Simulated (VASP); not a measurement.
## From an unnamed-code input to VASP: InSb (distorted rocksalt)

Unnamed-code input

```yaml
crystal:
  lattice:
    - [-0.0625, 2.878, 3.0616]
    - [3.0842, -0.1244, 3.1234]
    - [2.9362, 2.7919, 0.0236]
  atoms:
    - { symbol: In, position: [0.999, 0.0098, 0.0083] }
    - { symbol: Sb, position: [0.4811, 0.4973, 0.5133] }
kpoints:
  mp_grid: { grid: [6, 6, 6] }
hamiltonian:
  xc: r2scan
scf:
  occupations: { method: fermi_dirac, width: 0.02 }
  n_extra_bands: 4
output:
  forces: true
  stress: true
  eigenvalues: true
```

Question: Translate this input to VASP.

Answer: 

INCAR

```
NSW = 0
NBANDS = 16
PREC = Accurate
SIGMA = 0.02
LCHARG = .FALSE.
LASPH = .TRUE.
NELM = 120
METAGGA = R2SCAN
LWAVE = .FALSE.
ISIF = 2
ISMEAR = -1
EDIFF = 1E-7
ALGO = Normal
LREAL = .FALSE.
ENCUT = 520
IBRION = -1
```

KPOINTS

```
KPOINTS created by Atomic Simulation Environment
0
Gamma
6 6 6
0 0 0
```

POSCAR

```
In Sb
 1.0000000000000000
    -0.0625000000000000    2.8780000000000001    3.0615999999999999
     3.0842000000000001   -0.1244000000000000    3.1234000000000002
     2.9361999999999999    2.7919000000000000    0.0236000000000000
 In  Sb
   1   1
Cartesian
 -0.0078418800000000  2.8970756500000001  3.0893435999999999
  3.0108553699999998  2.7558239499999999  3.0383164599999999
```

VASP ran with the recommended PBE PAW datasets (18 valence electrons in the cell). Other inputs would serve too.

```
                                                                   unnamed                               VASP
gap between bands v and c on the k mesh  -3.33 eV (bands overlap: a metal)  -3.34 eV (bands overlap: a metal)
         least direct gap on the k mesh                            0.01 eV                            0.01 eV
                               pressure                            2.8 GPa                            2.9 GPa
                          largest force                          0.21 eV/Å                          0.21 eV/Å
```

Datasets and cutoffs are each program's own. VASP's cell holds 18 valence electrons and the unnamed code's 28. The unnamed code's stress includes a Pulay correction; VASP's doesn't.
